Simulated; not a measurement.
The calculation used an electronic-structure code, DFT PBE, scalar-relativistic, plane waves, PAW. The screen uses 420 eV, coarse Γ-centred meshes (up to 0.6 Å⁻¹ on the start cell), Gaussian smearing of 0.15 eV, tolerances of 0.08 eV/Å and 0.8 GPa and 16 steps at most, with the symmetry of each start kept. No spin polarisation. Energies are free energies per atom, good to about 0.1 eV/atom between metallic cells, end volumes are rough, and groups of ends are read at 0.1 Å.

Two trial cells of TaH₄, not yet relaxed:

A.

```yaml
crystal:
  lattice:
    - [-3.03648, 3.03648, 1.29517]
    - [3.03648, -3.03648, 1.29517]
    - [3.03648, 3.03648, -1.29517]
  atoms:
    - { symbol: Ta, position: [0.50000, 0.50000, 0.00000] }
    - { symbol: H, position: [0.10000, 0.70000, 0.80000] }
    - { symbol: H, position: [0.70000, 0.90000, 0.60000] }
    - { symbol: H, position: [0.30000, 0.10000, 0.40000] }
    - { symbol: H, position: [0.90000, 0.30000, 0.20000] }
```

B.

```yaml
crystal:
  lattice:
    - [-2.56885, 2.56885, 1.58985]
    - [2.56885, -2.56885, 1.58985]
    - [2.56885, 2.56885, -1.58985]
  atoms:
    - { symbol: Ta, position: [0.00000, 0.00000, 0.00000] }
    - { symbol: H, position: [0.60000, 0.20000, 0.80000] }
    - { symbol: H, position: [0.80000, 0.60000, 0.40000] }
    - { symbol: H, position: [0.40000, 0.80000, 0.20000] }
    - { symbol: H, position: [0.20000, 0.40000, 0.60000] }
```

Question: Which is lower as given, and which after relaxing?

Answer: As given, B is lower by 0.28 eV/atom. Relaxed, both fall into the same structure; the 0.03 eV/atom left between them can come from the coarse meshes or the loose tolerances. A goes from I4/m at 9.6 Å³/atom to I4/m at 6.0 Å³/atom and gains 0.63 eV/atom. B goes from I4/m at 8.4 Å³/atom to I4/m at 6.0 Å³/atom and gains 0.32 eV/atom. The closest pair in A goes from Ta–H and H–H at 2.32 Å to H–H at 1.97 Å. The closest pair in B goes from Ta–H and H–H at 2.27 Å to H–H at 1.95 Å. At the end, in A: Ta is surrounded by 12 H at 2.02 Å and 2 Ta at 2.86 Å; around H lie 9 H at 1.97–2.13 Å and 3 Ta at 2.02 Å.

Spin–orbit coupling, which can matter for Ta, is left out. With hydrogen, zero-point motion can shift such differences by 10 meV/atom or more.

Run times: of two of the runs behind this (PBE cell relaxation; inputs of 5 atoms), the shorter took 2.8 s of wall time and the longer 6.6 s, on one thread of AMD EPYC 9R45 (Zen 5). Launch command: `dft run input.yaml --threads 1 --pin off --max-ram 2560MiB --backend cpu --events-out ev --progress --plain --runs-dir out`. The hosts were shared, and the program was a development build.
